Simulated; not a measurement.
Level of theory: DFT PBE, scalar-relativistic, plane waves, PAW. Settings: cutoff 420 eV, Γ-centred meshes spaced at most about 0.3 Å⁻¹, and about 0.25 Å⁻¹ or finer for metals (2π included), Gaussian smearing. No spin polarisation.

All energies are static (0 K, no zero-point motion).

Compare these two cells of Rb4SrSn, each relaxed at this level.

A.

```
CELL_PARAMETERS angstrom
6.99509 0.00000 0.00000
-3.49754 6.05792 0.00000
0.00000 0.00000 7.82608
ATOMIC_POSITIONS crystal
Rb 0.33333 0.66667 0.77180
Rb 0.33333 0.66667 0.22820
Rb 0.66667 0.33333 0.77180
Rb 0.66667 0.33333 0.22820
Sr 0.00000 0.00000 0.50000
Sn 0.00000 0.00000 0.00000
```

B.

```
CELL_PARAMETERS angstrom
0.00000 5.60776 5.60776
5.60776 0.00000 5.60776
5.60776 5.60776 0.00000
ATOMIC_POSITIONS crystal
Rb 0.37282 0.37282 0.88153
Rb 0.88153 0.37282 0.37282
Rb 0.37282 0.37282 0.37282
Rb 0.37282 0.88153 0.37282
Sr 0.75000 0.75000 0.75000
Sn 0.00000 0.00000 0.00000
```

Question: Which would you expect to be lower, and how large is the difference?

Answer: A is lower, by 216 meV/atom. A has space group P6/mmm (No. 191), 55.3 Å³/atom and no gap on its mesh; B has space group F-43m (No. 216), 58.8 Å³/atom and no gap. Counting all near atoms (those within 1.25 times the shortest distance at each site; a plus sign parts nearer from farther groups), A has Rb 1+7, Sr 2+12, Sn 2+12 and B has Rb 6+6, Sr 16, Sn 16. The denser one is the lower, and pressure would at first widen the difference. Even the lower one lies +0.07 eV/atom against the reference forms of the elements (uncorrected), so neither is stable at this level. In A, around Rb lie 1 Rb at 3.57 Å, 3 Rb at 4.04 Å, 1 Rb at 4.25 Å, 3 Sn at 4.42 Å and 3 Sr at 4.56 Å; Sr has 2 Sn at 3.91 Å and 12 Rb at 4.56 Å; Sn is surrounded by 2 Sr at 3.91 Å and 12 Rb at 4.42 Å. In B, Rb has 6 Rb at 3.90–4.03 Å, 3 Sn at 4.64 Å and 3 Sr at 4.66 Å; around Sr lie 12 Rb at 4.66 Å and 4 Sn at 4.86 Å; Sn has 12 Rb at 4.64 Å and 4 Sr at 4.86 Å. Both come from invented guesses.

Cells relaxed within their symmetry can be saddle points.
